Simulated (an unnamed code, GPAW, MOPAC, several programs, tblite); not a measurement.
# What each method gives for ZrOTe (Janus 1T monolayer)

ZrOTe as a Janus 1T monolayer, relaxed with r2SCAN in the unnamed code, was computed with several methods. The sheet's in-plane cell has a = 3.570 Å, b = 3.570 Å (γ = 120.0°), and its outermost atoms lie 2.72 Å apart along the normal. Zr has 3 O at 2.18 Å and 3 Te at 2.88 Å; O has 3 Zr at 2.18 Å; Te has 3 Zr at 2.88 Å. Note: simulated data, non-magnetic, for a generated structure that need not be the stable one.

```
Zr O Te
1.0
     3.57045    0.00000    0.00000
    -1.78523    3.09210    0.00000
     0.00000    0.00000   30.32063
Zr O Te
1 1 1
Direct
  0.00000 0.00000 0.31110
  0.33333 0.66667 0.33451
  0.66667 0.33333 0.24487
```
The sheet repeats along a and b alone.

Gaps and times are for a single point on this cell. Times are rough, from shared hosts (Arm Neoverse V2), and each method has its own mesh and cell size. PM7 (MOPAC) and PM6 (MOPAC): levels, charges or heat of formation failed a check of plausibility, so no values are given. PM6 (MOPAC), PM7 (MOPAC), GFN1-xTB (tblite), GFN2-xTB (tblite) treat a cluster of cells at its zone centre, which samples few k points: where these miss a band edge, the gap comes out too large for that reason alone. Gaps from k meshes are read at a limited set of points (mesh, symmetry points, PBE's band edges), so each method's own least gap may be somewhat smaller. xTB and the PM methods were fitted mostly to molecules, and can miss a solid's gap by electronvolts. Minimal bases can be far off for gaps. d marks a direct gap, i an indirect one (no mark: not told apart), a dash a value that wasn't computed or didn't pass its checks.

| method | kind | gap (eV) | atoms computed | processor time |
| --- | --- | --- | --- | --- |
| GFN1-xTB (tblite) | tight binding | 0.03 | 27 | |
| GFN2-xTB (tblite) | tight binding | 0.03 | 27 | |
| PM7 (MOPAC) | semi-empirical | – | 27 | |
| light PBE (260 eV and a coarse mesh) | light plane-wave | overlap 0.03 | 3 | 4.1 s |
| PBE/single zeta (GPAW) | small basis | 0.01 | 3 | |
| PBE | semilocal | overlap 0.04 | 3 | 15 s |
| PM6 (MOPAC) | semi-empirical | – | 27 | |
| r2SCAN | semilocal | 0.12 i | 3 | 43 s |

Against r2SCAN (0.12 eV) and with closed or daggered gaps left aside, the nearest gap at the points sampled is that of GFN2-xTB (tblite) (-0.09 eV) and the farthest that of PBE/single zeta (GPAW) (-0.11 eV). r2SCAN is only a yardstick of convenience: semilocal gaps usually lie below measured ones, which GLLB-SC and hybrids aim to mend.

With PBE the bands overlap or touch, or nearly. Semilocal functionals can close a real gap, so this doesn't show a metal; small gaps of other methods may in turn close between the points read or with spin-orbit coupling, and the solid may be a semimetal.

No spin-orbit coupling is included; it can move band edges with weight on the heavy atoms by tenths of an eV.
